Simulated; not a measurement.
**Is this AlGa₃Sb₄ structure stable?**

It was reached by relaxing an invented guess, and it needn't be the stable form of this composition.

Level of theory: DFT PBE, scalar-relativistic, plane waves, PAW. Cutoff 420 eV, Γ-centred 6×6×6 mesh (8-atom cell), Gaussian smearing of 0.10 eV, no spin polarisation.

```yaml
crystal:
  lattice:
    - [6.21643, 0.00000, 0.00000]
    - [0.00000, 6.21643, 0.00000]
    - [0.00000, 0.00000, 6.21643]
  atoms:
    - { symbol: Al, position: [0.50000, 0.50000, 0.50000] }
    - { symbol: Ga, position: [0.50000, 0.00000, 0.00000] }
    - { symbol: Ga, position: [0.00000, 0.50000, 0.00000] }
    - { symbol: Ga, position: [0.00000, 0.00000, 0.50000] }
    - { symbol: Sb, position: [0.75009, 0.75009, 0.24991] }
    - { symbol: Sb, position: [0.75009, 0.24991, 0.75009] }
    - { symbol: Sb, position: [0.24991, 0.75009, 0.75009] }
    - { symbol: Sb, position: [0.24991, 0.24991, 0.24991] }
```

Energies over the elements count from the elements' standard structures at the same level, with no fitted energy shifts.

Question: These tests were run: energy against the elements; random kick, then relaxation without symmetry; phonons at Γ; elastic tensor. What do they show?

Answer:

| test | result |
| --- | --- |
| energy against the elements | −0.17 eV/atom |
| random kick, then relaxation without symmetry | returns |
| phonons at Γ | lowest optical mode 53 cm⁻¹ |
| elastic tensor | least eigenvalue 35 GPa |

It fails none of these tests. Other phases of the system weren't compared here, so this isn't yet thermodynamic stability. Phonons away from Γ weren't computed.

Spin–orbit coupling, which can matter for Sb, is left out. The kick test ran on a coarse mesh. The run for the phonons used a 6×6×6 k mesh and Fermi–Dirac smearing of 0.15 eV. The run for the elastic tensor used a 6×6×6 k mesh and Fermi–Dirac smearing of 0.15 eV.

Wall time of the runs, where recorded: PBE single point (8 atoms), 2.9 s; PBE cell relaxation (8 atoms), 15 s; PBE phonon run, 5.7 min; PBE elastic-constant run (8 atoms), 7.9 min. They ran on 4 threads of Intel Xeon Platinum 8259CL (Skylake/Cascade Lake). Launch command: `dft run input.yaml --threads 4 --pin off --max-ram 8192MiB --backend cpu --events-out ev --progress --plain --runs-dir out`. Each time covers all that its run computed. The hosts were shared with other jobs. The program was a development build.
